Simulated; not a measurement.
# LiCl: the change of phonon entropy and phonon heat capacity with temperature

All results are calculated. Harmonic vibrational free energy, entropy and heat capacity at constant volume, per atom, from the force constants of a q mesh, imaginary modes left out; plane waves with PAW datasets, Gamma-centred k mesh.

Structure of every row (space group P4_2/mnm, No. 136):
```
cell vectors (Å)
   6.6558     0.0000     0.0000
   0.0000     6.6558     0.0000
   0.0000     0.0000     3.9509
atoms (fractions of the cell vectors)
Li  0.67096  0.67096  0.00000
Li  0.82904  0.17096  0.50000
Li  0.32904  0.32904  0.00000
Li  0.17096  0.82904  0.50000
Cl  0.80983  0.80983  0.50000
Cl  0.69017  0.30983  0.00000
Cl  0.19017  0.19017  0.50000
Cl  0.30983  0.69017  0.00000
```

Settings of every row: functional PBE; dispersion none; spin none; wave cutoff 420 eV; k mesh 4x4x6; occupations fixed; smearing width 0 eV; pressure 0 GPa; phonon method linear response; q mesh 1x1x2.

Limits: coarse q mesh; phonon interpolation lacks quadrupole term; the cell comes from a prototype or a list of computed structures and needn't be the stable phase.

| row | temperature (K) | phonon entropy (kB/atom) | phonon heat capacity (kB/atom) | phonon free energy (meV/atom) |
| --- | --- | --- | --- | --- |
| 1 | 200 | 2.539 | 2.386 | 20.4 |
| 2 | 300 | 3.573 | 2.689 | -6.2 |
| 3 | 400 | 4.367 | 2.817 | -40.5 |
| 4 | 500 | 5.003 | 2.88 | -81 |
| 5 | 600 | 5.531 | 2.915 | -126.4 |
| 6 | 700 | 5.982 | 2.937 | -176.1 |
| 7 | 800 | 6.376 | 2.952 | -229.4 |
| 8 | 900 | ? | ? | ? |
| 9 | 1000 | 7.036 | 2.969 | -345.2 |

Question: what phonon entropy and phonon heat capacity should row 8 give?

Worked fit of phonon entropy. Entropy rises as the heat capacity times the change of ln T, so take t = ln(T / 300 K). The shown rows have t = -0.4055, 0, 0.2877, 0.5108, 0.6931, 0.8473, 0.9808, 1.204. Least squares give phonon entropy = 3.5893 + 2.67817 × t + 0.16099 × t² kB/atom; a straight line predicts inner rows, each left out in turn, worse (root mean square 0.036 against 0.012 kB/atom). The rows lie off it by 0.009, -0.016, -0.006, 0.004, 0.008, 0.008, 0.005, -0.011 (root mean square 0.0091 kB/atom), a smooth pattern that one more power would take up: the form is only approximate. The slope at t = 0, 2.68 kB/atom, estimates the heat capacity at 300 K. The withheld row has t = 1.0986, so the fit gives 3.5893 + 2.67817 × (1.0986) + 0.16099 × (1.0986)² = 6.726 kB/atom.

The calculation gave 6.724 kB/atom. The fit lies 0.002 kB/atom (0.044 % of the column's range) above it; its largest miss of a shown row is 0.016 kB/atom.

Worked fit of phonon heat capacity. At high temperature a harmonic heat capacity falls short of its limit by a term in 1/T², so take t = (100 K / T)². The shown rows have t = 0.25, 0.11111, 0.0625, 0.04, 0.02778, 0.02041, 0.01562, 0.01. Least squares give phonon heat capacity = 2.9988 − 3.0631 × t + 2.448 × t² kB/atom; a straight line predicts inner rows, each left out in turn, worse (root mean square 0.014 against 0.00054 kB/atom). The rows lie off it by 0.000, 0.000, 0.000, 0.000, -0.001, 0.000, 0.000, 0.001. The constant, 2.9988 kB/atom, is to be held against the harmonic limit of 3 k_B an atom. The withheld row has t = 0.01235, so the fit gives 2.9988 − 3.0631 × (0.01235) + 2.448 × (0.01235)² = 2.961 kB/atom.

The calculation gave 2.962 kB/atom. The fit lies 0.001 kB/atom (0.17 % of the column's range) below it, one unit of the last digit.

The other values of row 8: phonon free energy -285.8 meV/atom.

Time and hardware: the PBE phonon run behind this took 5.3 min (wall time) on one thread of Arm Neoverse V1, with a peak memory of 1.2 GiB. The command was `dft run input.yaml --threads 1 --pin off --max-ram 2560MiB --backend cpu --events-out ev --progress --plain --runs-dir out`. The host was shared with other jobs. The program was a development build.
